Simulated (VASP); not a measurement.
Wanted: the native input for a VASP 6.6.1 run.

| Quantity | Value |
| --- | --- |
| Task | band structure |
| Functional | PBE |
| Potentials or basis | VASP PAW PBE potentials, release 64 (Si, P) |
| Cutoff | 520 eV |
| k mesh | 6 × 6 × 6 |
| Occupations | gaussian, width 0.1 eV |
| Spin | no spin polarisation |
| Further INCAR settings | ALGO = Normal; EDIFF = 1e-06; NBANDS = 40 |

The system is SiP2.

```
CELL_PARAMETERS angstrom
5.74046 0.00000 0.00000
0.00000 5.74046 0.00000
0.00000 0.00000 5.74046
ATOMIC_POSITIONS crystal
Si 0.00000 0.00000 0.00000
Si 0.50000 0.50000 0.00000
Si 0.50000 0.00000 0.50000
Si 0.00000 0.50000 0.50000
P 0.60884 0.89116 0.10884
P 0.39116 0.10884 0.89116
P 0.89116 0.10884 0.60884
P 0.10884 0.89116 0.39116
P 0.10884 0.60884 0.89116
P 0.89116 0.39116 0.10884
P 0.60884 0.60884 0.60884
P 0.39116 0.39116 0.39116
```

The cell was built by a generator and needn't be a form met in nature.

These files were run (other wordings do the same):

POSCAR

```
SiP2
1.0
    5.7404600000      0.0000000000      0.0000000000
    0.0000000000      5.7404600000      0.0000000000
    0.0000000000      0.0000000000      5.7404600000
Si P
4 8
Direct
    0.0000000000      0.0000000000      0.0000000000
    0.5000000000      0.5000000000      0.0000000000
    0.5000000000      0.0000000000      0.5000000000
    0.0000000000      0.5000000000      0.5000000000
    0.6088400000      0.8911600000      0.1088400000
    0.3911600000      0.1088400000      0.8911600000
    0.8911600000      0.1088400000      0.6088400000
    0.1088400000      0.8911600000      0.3911600000
    0.1088400000      0.6088400000      0.8911600000
    0.8911600000      0.3911600000      0.1088400000
    0.6088400000      0.6088400000      0.6088400000
    0.3911600000      0.3911600000      0.3911600000
```

INCAR.step1

```
PREC = Accurate
ENCUT = 520
EDIFF = 1E-6
ISMEAR = 0
SIGMA = 0.1
LREAL = F
LASPH = T
NELM = 60
ALGO = Normal
ISIF = 2
LWAVE = F
LCHARG = T
GGA = PE
NBANDS = 40
```

KPOINTS.step1

```
regular mesh
0
Gamma
  6 6 6
```

INCAR.step2

```
PREC = Accurate
ENCUT = 520
EDIFF = 1E-6
ISMEAR = 0
SIGMA = 0.05
LREAL = F
LASPH = T
NELM = 60
ALGO = Normal
ISIF = 2
LWAVE = F
LCHARG = F
GGA = PE
NBANDS = 40
ICHARG = 11
```

KPOINTS.step2

```
path GXMGRX,MR
10
line-mode
reciprocal
 0.0000000000  0.0000000000  0.0000000000  G
 0.0000000000  0.5000000000  0.0000000000  X

 0.0000000000  0.5000000000  0.0000000000  X
 0.5000000000  0.5000000000  0.0000000000  M

 0.5000000000  0.5000000000  0.0000000000  M
 0.0000000000  0.0000000000  0.0000000000  G

 0.0000000000  0.0000000000  0.0000000000  G
 0.5000000000  0.5000000000  0.5000000000  R

 0.5000000000  0.5000000000  0.5000000000  R
 0.0000000000  0.5000000000  0.0000000000  X

 0.5000000000  0.5000000000  0.0000000000  M
 0.5000000000  0.5000000000  0.5000000000  R
```

Potentials or basis: VASP PAW PBE potentials, release 64 (Si, P).

Launch:

```bash
$ cat potpaw_PBE.64/Si/POTCAR potpaw_PBE.64/P/POTCAR > POTCAR
$ cp INCAR.step1 INCAR
$ cp KPOINTS.step1 KPOINTS
$ mpirun -np 1 vasp_std > vasp.out
$ cp INCAR.step2 INCAR
$ cp KPOINTS.step2 KPOINTS
$ mpirun -np 1 vasp_std > vasp.out
```

Results of the run:

| Quantity | Value |
| --- | --- |
| Band gap along the path | none (metal or under the smearing width) |

Caveat: the log is that of the step along the path at fixed density, whose energy, stress, charges and moments have no meaning.

Run time: 3.8 min on 1 thread of Intel(R) Xeon(R) 6975P-C (Granite Rapids), with other jobs on the host, peak memory 0.49 GiB.
